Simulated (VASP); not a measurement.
Here is a VASP 6.6.1 calculation.

The input INCAR:

```
  PREC = Accurate
  ENCUT = 520
  EDIFF = 1E-7
  ISMEAR = 0
  SIGMA = 0.05
  LREAL = False
  LASPH = True
  NELM = 100
  ALGO = Normal
  ISIF = 2
  LWAVE = False
  LCHARG = True
  LDIPOL = True
  IDIPOL = 3
  DIPOL = 0.5 0.5 0.356
  GGA = PE
  IVDW = 12
  LELF = True
  LVHAR = True
  LVACPOTAV = True
  NBANDS = 16
```

Contents of KPOINTS:

```
regular mesh
0
Gamma
  9 9 1
```

The input POSCAR:

```
BeSe
1.0
    3.6515731484      0.0000000000      0.0000000000
   -1.8257865742      3.1623551103      0.0000000000
    0.0000000000      0.0000000000     17.5014597708
Be Se
2 2
Direct
    0.3333333333      0.6666666667      0.2571631135
    0.5000000000      1.0000000000      0.4549026124
    0.6666666667      0.3333333333      0.2571214092
    0.8333333333      0.6666666667      0.4548609082
```

Potentials or basis: VASP PAW PBE potentials, release 64 (Be, Se).

Launch:

```sh
$ cat potpaw_PBE.64/Be/POTCAR potpaw_PBE.64/Se/POTCAR > POTCAR
$ mpirun -np 1 vasp_std > vasp.out
```

Q: Estimate the largest force.

A: 0.333 eV/Å.

Q: Predict the band gap on the k mesh.

A: 2.87 eV, indirect (least direct gap 2.93 eV).

Q: Estimate the ionisation potential of the upper face.

A: 5.81 eV.

Forces on the atoms (eV/Å):
```
Be   0.000  0.044 -0.023
Be   0.000 -0.013 -0.016
Se   0.000 -0.229 -0.229
Se   0.000  0.198  0.268
```

Run time: the PBE+D3(BJ) single point behind this (4 atoms in its input) needed 3.9 min on one MPI rank of Intel Xeon Platinum 8375C (Ice Lake). The host was shared with other jobs, which can slow a run.
